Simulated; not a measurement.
# TlPd (P1): convergence with ecutrho ratio

Aim: find how far ecutrho ratio must go before the results for TlPd settle, at PBE. This setting moves, with any that are tied to it; all else stays.

Everything below comes from runs of the program. Logs are shortened: lines on timing, memory, paths and dates and some standing lists are left out, and cuts for length are marked.

### 1 The cell of the first run

The typed cell holds 2 atoms: a = 4.120 Å, b = 4.120 Å, c = 4.120 Å, α = 60.00°, β = 60.00°, γ = 60.00°.

The cell was built by a generator and needn't be a form met in nature.

The cell isn't the ideal one: atoms moved at random, drawn with an rms of 0.05 Å.

### 2 With ecutrho ratio 4

File input.yaml:

```yaml
crystal:
  lattice:
    - [0.0, 2.91333362, 2.91333362]
    - [2.91333362, 0.0, 2.91333362]
    - [2.91333362, 2.91333362, 0.0]
  atoms:
    - { symbol: Tl, position: [0.244876, 0.263518, 0.244387] }
    - { symbol: Pd, position: [0.006591, 0.002909, -0.002941] }
hamiltonian:
  xc: pbe
  pseudopotentials: { kind: nc }
kpoints:
  mp_grid: { grid: [6, 6, 6] }
scf:
  occupations: { method: gaussian, width: 0.1 }
output:
  forces: true
  stress: true
  eigenvalues: true
basis:
  ecutrho_ratio: 4
```

Potentials or basis: NC.

The run is started by

```bash
$ dft run input.yaml --threads 2 --pin off --max-ram 5632MiB --backend cpu --events-out ev --progress --plain --runs-dir out
```

Output:

```text
Warning: RAYON_NUM_THREADS=2 ignored (pool sized by the plan → 2); use --threads N
Engine: dft, x86_64-unknown-linux-gnu
Pseudopotentials: kind: nc
Pseudopotential: Tl, nc, valence charge 13, recommended cutoff 820 eV (normal), Tl.nc.paw
Pseudopotential: Pd, nc, valence charge 18, recommended cutoff 1115.666836 eV (normal), Pd.nc.paw
Functional definition: PBE
  parameter kappa = 0.804
  parameter beta = 0.06672455060314922
  exchange = pbe_x(kappa = kappa, mu = beta*pi^2/3)
  correlation = pbe_c(beta = beta)
Crystal: 2 atoms, lattice volume = 49.454 Å³
Basis set: ecut = 1115.666836 eV, 4279 PW (Γ), exchange–correlation on 90×90×90 points (8 copies of the dense FFT grid, shifted against one another)
Bands: 20, of which v1, the nominal top of the filled ones, is band 16 counted from 1 (15 counted from 0)
Symmetry: 1 space group operations
Space group: P1 (ITA 1), of the structure as read, at distance tolerance 3.7e-5 Å
k-points: 112 of 216 (time reversal used)
Non-local potential: Tl, projectors of the file, l = 0: 3, l = 1: 3, l = 2: 2, l = 3: 1
Non-local potential: Pd, projectors of the file, l = 0: 2, l = 1: 2, l = 2: 2, l = 3: 1
Initial density: superposition of atomic densities (chi_scale 0.1, normalization cell, long waves kept (reshape's long-wave potential 0.00 eV rms))
Initial wavefunctions: pseudopotential atomic-orbital guess
Functional: x = pbe(κ = 0.804, μ = 0.2195149727645171), c = pbe(β = 0.06672455060314922)
SCF iter   1: F=—  HF=-5683.560439 eV  |F-HF|=—  |Δ(HF+E_count)|=         —  Δρ=1.79e-1  dr2=2.19e1  ethr=3.10e-3  ⟨swp⟩=15.5  Hψ=21972  notcnv=0
preconditioner: auto → LDOS  [metal: Δε(μ)=0.008 eV  Ē_g=12.127 eV  σ=0.100 eV  W_gap=0.04  n_scr=14 (ndim 8)  ℏωp=25.3 eV  f_vac=0.044  D(μ)=2.05/eV (n_scr^D=14)  β→1.0]
SCF iter   2: F=—  HF=-5679.925524 eV  |F-HF|=—  |Δ(HF+E_count)|=    3.63e0  Δρ=3.19e-2  dr2=9.17e-2  ethr=3.10e-3  ⟨swp⟩=8.0  Hψ=9512  notcnv=0  defer=35
SCF iter   3: F=—  HF=-5679.958661 eV  |F-HF|=—  |Δ(HF+E_count)|=   3.31e-2  Δρ=4.23e-3  dr2=3.84e-3  ethr=2.96e-4  ⟨swp⟩=4.0  Hψ=7005  notcnv=0  defer=45
SCF iter   4: F=—  HF=-5679.959693 eV  |F-HF|=—  |Δ(HF+E_count)|=   1.03e-3  Δρ=1.81e-3  dr2=8.83e-4  ethr=1.24e-5  ⟨swp⟩=4.2  Hψ=6336  notcnv=0  defer=45
SCF iter   5: F=—  HF=-5679.959747 eV  |F-HF|=—  |Δ(HF+E_count)|=   5.37e-5  Δρ=4.73e-4  dr2=1.02e-4  ethr=2.85e-6  ⟨swp⟩=3.9  Hψ=5152  notcnv=0  defer=45
SCF iter   6: F=—  HF=-5679.959583 eV  |F-HF|=—  |Δ(HF+E_count)|=   1.63e-4  Δρ=9.60e-5  dr2=7.27e-6  ethr=3.28e-7  ⟨swp⟩=3.5  Hψ=4866  notcnv=0  defer=45
SCF iter   7: F=-5679.959583 eV  HF=-5679.959583 eV  |F-HF|=2.81e-9  |Δ(HF+E_count)|=   8.16e-7  Δρ=7.26e-6  dr2=1.58e-8  ethr=3.23e-10  ⟨swp⟩=20.4  Hψ=26414  notcnv=0
SCF 1 converged in 7 iterations: F = -5679.959583 eV  dr2 = 1.58e-8
SCF converged after 7 iterations
Free energy (F): -5679.959583 eV
Harris-Foulkes:  -5679.959583 eV  (|F-HF|=2.81e-9)
Internal energy: -5679.951821 eV  (E = F + TS)
E sigma→0 (E₀):  -5679.955702 eV
Entropy (-TS):   -0.007762 eV (-3.881 meV/atom)
Fermi energy:    11.357079 eV
--- Per-component energies (eV) ---
  E_band       = -268.604395
  E_kinetic    = 2129.701242
  E_local      = -4416.995209  (includes V_loc(G=0)·N_el)
  E_nonlocal   = -162.624258
  E_hartree    = 1477.446075
  E_xc         = -1451.027149
  E_vxc        = -773.580841  (∫ρ·V_xc dr)
  E_ewald      = -3256.452522
  E_smearing   = -0.007762  (= −TS)
  E_closure    = 0.000000  (closes the sum)
  Σ components = -5679.959583   (vs F -5679.959583, Δ=0.00e0)
--- Forces (eV/Å), atoms counted from 1 ---
  atom   1  Tl    -0.24240005     0.44373721    -0.00834648
  atom   2  Pd     0.24240224    -0.44372932     0.00834549
  max |Σ_I F_I| component: 7.90e-6 eV/Å
--- Stress (GPa, compression-positive) ---
       16.072511       0.063003       2.602993
        0.063003      15.962373      -1.426703
        2.602993      -1.426703      16.119736
  P = ⅓ Tr σ = 16.0515 GPa (160.515 kbar)
--- Band table (eV; the first three rows and the last of 112) ---
  k-point 0: bands = ["-72.6733", "-38.4945", "-38.4729", "-38.4497", "-0.0958", "-0.0845", "-0.0699", "0.0324", "0.0346", "2.7558", "8.2317", "8.2620", "8.3058", "9.2414", "9.2417", "18.4046", "19.2479", "19.2626", "19.2759", "20.6474"]
  k-point 1: bands = ["-72.6732", "-38.4946", "-38.4733", "-38.4498", "-0.1036", "-0.0938", "-0.0731", "0.0512", "0.0563", "3.0902", "8.1670", "8.3119", "8.3529", "9.2113", "9.2188", "15.4986", "18.1376", "18.1907", "19.0360", "21.3880"]
  k-point 2: bands = ["-72.6731", "-38.4946", "-38.4741", "-38.4501", "-0.1288", "-0.0909", "-0.0672", "0.0733", "0.0848", "3.9082", "8.1749", "8.4299", "8.4476", "9.1896", "9.2254", "12.0230", "16.9265", "17.0658", "18.8771", "21.0542"]
  k-point 111: bands = ["-72.6731", "-38.4954", "-38.4740", "-38.4498", "-0.1594", "-0.0799", "-0.0566", "0.0768", "0.0897", "4.4294", "8.4630", "8.5158", "8.6745", "9.2150", "9.2640", "10.0427", "16.4240", "16.6001", "18.8077", "20.7988"]
```

It took 15 s on 2 threads of Intel Xeon 6975P-C (Granite Rapids), shared host; peak memory 0.56 GiB.

Results:

```yaml
Free_energy: -5679.9596 eV
Pressure: 16.1 GPa
Largest_force: 0.506 eV/Å
Band_gap_on_the_k_mesh: none (metal or under the smearing width)
```

### 3 With ecutrho ratio 5

input.yaml, as its differences from that of step 2:

```diff
@@ -20,2 +20,2 @@
 basis:
-  ecutrho_ratio: 4
+  ecutrho_ratio: 5
```

Potentials or basis: NC.

The run is started by

```bash
$ dft run input.yaml --threads 2 --pin off --max-ram 5632MiB --backend cpu --events-out ev --progress --plain --runs-dir out
```

It took 16 s on 2 threads of Intel Xeon 6975P-C (Granite Rapids), shared host; peak memory 0.6 GiB.

What came out:

| Quantity | Value |
| --- | --- |
| Free energy | -5679.9596 eV |
| Pressure | 16.1 GPa |
| Largest force | 0.506 eV/Å |
| Band gap on the k mesh | none (metal or under the smearing width) |

### 4 With ecutrho ratio 6

input.yaml, as its differences from that of step 3:

```diff
@@ -20,2 +20,2 @@
 basis:
-  ecutrho_ratio: 5
+  ecutrho_ratio: 6
```

The run is started by

```bash
$ dft run input.yaml --threads 2 --pin off --max-ram 5632MiB --backend cpu --events-out ev --progress --plain --runs-dir out
```

Wall time 16 s (2 threads of Intel Xeon 6975P-C (Granite Rapids), shared host); peak memory 0.63 GiB.

Results:

* Free energy: -5679.9596 eV
* Pressure: 16.1 GPa
* Largest force: 0.506 eV/Å
* Band gap on the k mesh: none (metal or under the smearing width)

### 5 With ecutrho ratio 8

input.yaml, as its differences from that of step 4:

```diff
@@ -20,2 +20,2 @@
 basis:
-  ecutrho_ratio: 6
+  ecutrho_ratio: 8
```

The run is started by

```bash
$ dft run input.yaml --threads 2 --pin off --max-ram 5632MiB --backend cpu --events-out ev --progress --plain --runs-dir out
```

Run time: 17 s. Hardware: 2 threads of Intel Xeon 6975P-C (Granite Rapids), shared host; peak memory 0.67 GiB.

The run converged. Its results:

| Quantity | Value |
| --- | --- |
| Free energy | -5679.9596 eV |
| Pressure | 16.1 GPa |
| Largest force | 0.506 eV/Å |
| Band gap on the k mesh | none (metal or under the smearing width) |

### 6 With ecutrho ratio 10

input.yaml, as its differences from that of step 5:

```diff
@@ -20,2 +20,2 @@
 basis:
-  ecutrho_ratio: 8
+  ecutrho_ratio: 10
```

Potentials or basis: NC.

The run is started by

```bash
$ dft run input.yaml --threads 2 --pin off --max-ram 5632MiB --backend cpu --events-out ev --progress --plain --runs-dir out
```

Wall time 16 s (2 threads of Intel Xeon 6975P-C (Granite Rapids), shared host); peak memory 0.73 GiB.

Results (log left out):

```yaml
Free_energy: -5679.9596 eV
Pressure: 16.1 GPa
Largest_force: 0.506 eV/Å
Band_gap_on_the_k_mesh: none (metal or under the smearing width)
```

### 7 With ecutrho ratio 12

input.yaml, as its differences from that of step 6:

```diff
@@ -20,2 +20,2 @@
 basis:
-  ecutrho_ratio: 10
+  ecutrho_ratio: 12
```

The run is started by

```bash
$ dft run input.yaml --threads 2 --pin off --max-ram 5632MiB --backend cpu --events-out ev --progress --plain --runs-dir out
```

Run time: 16 s. Hardware: 2 threads of Intel Xeon 6975P-C (Granite Rapids), shared host; peak memory 0.83 GiB.

It converged, with:

| Property | Result |
| --- | --- |
| Free energy | -5679.9596 eV |
| Pressure | 16.1 GPa |
| Largest force | 0.506 eV/Å |
| Band gap on the k mesh | none (metal or under the smearing width) |

### 8 Result

```tsv
ecutrho ratio	energy less the tightest run, at zero smearing (meV/atom)	SCF cycles	CPU time (s)	peak memory (GiB)
4	0.00	7	30	0.56
5	0.00	7	32	0.6
6	0.00	7	32	0.63
8	0.00	7	32	0.67
10	0.00	7	32	0.73
12	0.00	7	31	0.83
```

Against the tightest run, the energy stays within 1 meV/atom from 4 on. The tightest run that finished is the yardstick and may itself not be fully converged.
